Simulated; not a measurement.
# CdO: a single-point run

Aim: a sound single-point run of CdO. The structure is shown as the input types it.

Method: density functional or hybrid calculation with the settings of its input, plane waves (as first typed).

3 further runs of the same task are left out: 3 that didn't finish.

### Step 1. Starting point

It takes space group Fm-3m (No. 225, cubic). Conventional cell: a = 4.706 Å, b = 4.706 Å, c = 4.706 Å, α = 90.00°, β = 90.00°, γ = 90.00°. Around Cd (site symmetry m-3m) lie 6 O at 2.35 Å. O (site symmetry m-3m) is surrounded by 6 Cd at 2.35 Å.

As a file:

```
CELL_PARAMETERS angstrom
0.00000 2.35300 2.35300
2.35300 0.00000 2.35300
2.35300 2.35300 0.00000
ATOMIC_POSITIONS crystal
Cd 0.00000 0.00000 0.00000
O 0.50000 0.50000 0.50000
```

### Step 2. Input and run

File input.yaml:

```yaml
crystal:
  lattice:
    - [0.0, 2.3530013821, 2.3530013821]
    - [2.3530013821, 0.0, 2.3530013821]
    - [2.3530013821, 2.3530013821, 0.0]
  atoms:
    - { symbol: Cd, position: [0.0, 0.0, 0.0] }
    - { symbol: O, position: [0.5, 0.5, 0.5] }
kpoints:
  mp_grid: { grid: [6, 6, 6] }
hamiltonian:
  xc: pbe
scf:
  occupations: { method: gaussian, width: 1.5 }
  n_extra_bands: 4
output:
  forces: true
  stress: true
  eigenvalues: true
```

Run with:

```sh
> dft run input.yaml --threads 4 --pin off --max-ram 3686MiB --backend cpu --events-out ev --progress --plain --runs-dir out
```

Q: Will this input give a usable result? If not, why, and what should change?

This run ends as converged. That alone doesn't make the input a sound one.

In the input, scf.occupations.method is gaussian; scf.occupations.width is 1.5. A smearing this wide moves electrons out of filled levels into empty ones.

To check: set scf.occupations.method to fermi_dirac and scf.occupations.width to 0.02.

Of two timed runs behind this (inputs of 2 atoms), the shorter needed 0.79 s of wall time and the longer 0.95 s, on 4 threads (processor not recorded). For example: PBE single point, 0.95 s. The program was a development build.
